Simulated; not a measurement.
Runs of the program on CuO. Symmetry: P-6m2, No. 187, hexagonal system. Conventional cell: a = 2.836 Å, b = 2.836 Å, c = 2.768 Å, α = 90.00°, β = 90.00°, γ = 120.00°. Cu (site symmetry -6m2) has 6 O at 2.14 Å as nearest neighbours. O (site symmetry -6m2) is surrounded by 6 Cu at 2.14 Å. Measurements of this composition are mostly on another form, of space group No. 15.

```tsv
task	level	U	cell	k mesh	cutoff (eV)	points for each segment of the path	hubbard projectors	double counting	atoms under strain	gap on the mesh (eV)	pressure (GPa)	relaxed volume (Å³/atom)
band structure	PBEsol	-	as given	11 × 11 × 10	420	14	-	-	-	none	-9.4	-
relaxation of cell and atoms	RPBE+D3(BJ)	-	relaxed	11 × 11 × 10	420	-	-	-	-	none	0.0	(a)
band structure	LDA	-	as given	11 × 11 × 10	420	14	-	-	-	none	-16.3	-
density of states	LDA	-	as given	11 × 11 × 10	420	-	-	-	-	none	-16.3	-
relaxation of cell and atoms	LDA	-	relaxed	11 × 11 × 10	420	-	-	-	-	none	0.0	8.86
band structure	LDA+U	Cu d U = 4.5 eV	as given	11 × 11 × 10	420	14	ortho-atomic (the default)	fll (the default)	-	none	-13.4	-
relaxation of cell and atoms	r2SCAN	-	relaxed	11 × 11 × 10	500	-	-	-	-	none	0.0	(b)
elastic constants	PBEsol	-	as given	9 × 9 × 8	420	-	-	-	relaxed	none	-9.5	-
```

Alike in all rows: potentials or basis built-in PAW; no spin polarisation; smearing fermi-dirac 0.05 eV.

Fill in the values left out.

(a) 8.71; (b) 9.30.

Caveats: an odd number of electrons without spin polarisation forces a metal; a magnetic or distorted state may lie lower; the run has no spin polarisation; the PAW data sets come from PBE, with cores solved anew for the run's functional, which leaves a small shift of forces and pressure; semilocal functionals often make such compounds metallic where correlation or magnetic order opens a gap, which also shifts bond lengths (some runs); the plane-wave basis is chosen anew once the cell has moved, so the energies of steps on either side of that aren't comparable (some runs); so large a pressure means that the cell lies far from this level's equilibrium, or that cutoff or potentials fall short (some runs).

A gap of «none» marks a metal or a gap under the smearing width.

Runs at the PBE level aren't shown here.

Cost: 8 timed runs behind this (inputs of 2 atoms) took 3.6 to 64 s of wall time each (median 9.3 s), on 2 threads of Arm Neoverse V1 or Arm Neoverse V2. Among them: PBEsol band structure, 3.6 s; LDA+U band structure, 3.9 s; LDA band structure, 5 s; RPBE+D3(BJ) cell relaxation, 15 s; r2SCAN cell relaxation, 28 s; PBEsol elastic-constant run, 64 s. Launch command: `dft run input.yaml --threads 2 --pin off --max-ram 5632MiB --backend cpu --events-out ev --progress --plain --runs-dir out`. This isn't a like-for-like benchmark. The hosts were shared, and the program was a development build.
